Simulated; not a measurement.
# Ca3GeN: the cost of one run

All numbers below are computed with an electronic-structure code (DFT PBE, plane waves, PAW, scalar-relativistic, no spin polarisation).

**1. The system as given**

The cell holds 10 atoms (Ca6Ge2N2): a = 4.716 Å, b = 4.905 Å, c = 21.172 Å, α = 90.00°, β = 90.00°, γ = 92.32°.

As a file:

```xyz
10
Lattice="4.7158 0.0000 0.0000 -0.1989 4.9008 0.0000 0.0000 0.0000 21.1725" Properties=species:S:1:pos:R:3 pbc="T T T"
N     2.1488    2.3841    3.6350
N     2.0805    2.3776    8.4080
Ge    4.6887    0.0138    1.2175
Ge    4.3473    4.8784    6.0095
Ca    4.5211    2.3731    3.5847
Ca    4.5129    2.3004    8.3879
Ca    2.0194    4.8887    3.5114
Ca    1.9771    4.8766    8.4619
Ca    2.2152    2.4398    1.1878
Ca    2.1270    2.2995    6.0828
```

**2. Molecular dynamics**

Contents of input.yaml:

```yaml
crystal:
  lattice:
    - [4.715836, 0.0, 0.0]
    - [-0.198878, 4.900787, 0.0]
    - [0.0, 0.0, 21.172487]
  atoms:
    - { symbol: "N", position: [0.476172, 0.486472, 0.171686] }
    - { symbol: "N", position: [0.461628, 0.485145, 0.397121] }
    - { symbol: Ge, position: [0.994372, 0.00282, 0.057502] }
    - { symbol: Ge, position: [0.963831, 0.995439, 0.283834] }
    - { symbol: Ca, position: [0.979118, 0.484223, 0.169308] }
    - { symbol: Ca, position: [0.97676, 0.469395, 0.396168] }
    - { symbol: Ca, position: [0.470275, 0.997535, 0.165849] }
    - { symbol: Ca, position: [0.461208, 0.995074, 0.399663] }
    - { symbol: Ca, position: [0.490722, 0.497848, 0.056101] }
    - { symbol: Ca, position: [0.470815, 0.469202, 0.287297] }
kpoints:
  mp_grid: { grid: [3, 3, 1] }
magnetization:
  spin_polarized: false
scf:
  occupations: { method: fermi_dirac, width: 0.05 }
hamiltonian:
  pseudopotentials: { kind: paw }
  xc: pbe
basis:
  ecutwfc: 420
md:
  timestep: 1.0
  n_steps: 40
  ensemble: nvt_langevin
  temperature: 2000.0
  initial_velocities: maxwell_boltzmann
  seed: 101599
```

The run is started by

```bash
dft run input.yaml --threads 2 --pin off --max-ram 2560MiB --backend cpu --events-out ev --progress --plain --runs-dir out
```

What time and memory should one allow on 2 threads of Arm Neoverse N1, shared host?

About 7.1 min, with a peak of 0.75 GiB.
